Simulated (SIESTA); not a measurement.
Wanted: an ASE script for a SIESTA 5.4.2 run.

* Task: band structure
* Functional: PBEsol
* Potentials or basis: PseudoDojo 0.4 standard (PBEsol files)
* Basis: DZDP (energy shift 0.002 Ry)
* Grid cutoff: 500 Ry
* Energy shift: 0.002 Ry
* k mesh: 7 × 7 × 7
* Occupations: fermi-dirac, width 0.05 eV
* Spin: no spin polarisation

The structure of SnS lies in POSCAR:

```
SnS
1.0
    3.6631762100      0.0000000000      0.0000000000
    0.0000000000      3.6631762100      0.0000000000
    0.0000000000      0.0000000000      3.6631762100
Sn S
1 1
Direct
    0.0000000000      0.0000000000      0.0000000000
    0.5000000000      0.5000000000      0.5000000000
```

The cell was built by a generator and needn't be a form met in nature.

The input as run:

run.py

```python
from ase.io import read
from ase.calculators.siesta import Siesta
from ase.units import Ry, GPa

atoms = read("POSCAR")

fdf = {
    'SCFMustConverge': False,
    'OccupationFunction': 'FD',
    'ElectronicTemperature': '0.05 eV',
    'MaxSCFIterations': '120',
    'SCF.Mixer.Method': 'Pulay',
    'SCF.Mixer.Weight': '0.25',
    'SCF.Mixer.History': '8',
    'SCF.DM.Tolerance': '5.0e-05',
    'SCF.H.Tolerance': '1.0e-03 eV',
    'WriteForces': 'true',
    'Charge.Mulliken': 'end',
    'BandLinesScale': 'ReciprocalLatticeVectors',
    'BandLines': ['  1    0.000000   0.000000   0.000000  \\Gamma', ' 11    0.000000   0.500000   0.000000  X', ' 11    0.500000   0.500000   0.000000  M', ' 15    0.000000   0.000000   0.000000  \\Gamma', ' 18    0.500000   0.500000   0.500000  R', ' 15    0.000000   0.500000   0.000000  X', '  1    0.500000   0.500000   0.000000  M', ' 11    0.500000   0.500000   0.500000  R'],
    'PAO.PolarizationScheme': ['Sn.1 non-perturbative', 'S.2 non-perturbative'],
}
calc = Siesta(
    label="SnS",
    command="siesta < PREFIX.fdf > PREFIX.out",
    pseudo_path="pseudos",
    pseudo_qualifier="",
    xc=('GGA', 'PBEsol'),
    basis_set="DZDP",
    mesh_cutoff=500 * Ry,
    energy_shift=0.002 * Ry,
    kpts=[7, 7, 7],
    spin="non-polarized",
    fdf_arguments=fdf,
)
atoms.calc = calc

print(f"energy = {atoms.get_potential_energy():.6f} eV")
free = atoms.get_potential_energy(force_consistent=True)
print(f"free energy = {free:.6f} eV")
print("forces (eV/A):")
print(atoms.get_forces(apply_constraint=False).round(6))
print("stress (GPa, Voigt order, tension positive):", (atoms.get_stress() / GPa).round(4))
```

Potentials or basis: PseudoDojo 0.4 standard (PBEsol files), DZDP (energy shift 0.002 Ry).

Command:

```bash
$ python run.py
```

It gave:

| Property | Result |
| --- | --- |
| Pressure | -6.8 GPa |
| Band gap on the k mesh | none (metal or under the smearing width) |

Caveat: semicore shells carry a single zeta, which can move pressures by several GPa and volumes by a few percent; spin-orbit coupling is left out, which moves the levels of the heavy elements; the basis of atomic orbitals isn't converged, which shifts pressures, moduli and gaps.

Wall time 43 s on 1 thread of INTEL(R) XEON(R) PLATINUM 8581C CPU @ 2.30GHz (Emerald Rapids), with other jobs on the host, peak memory 0.31 GiB.
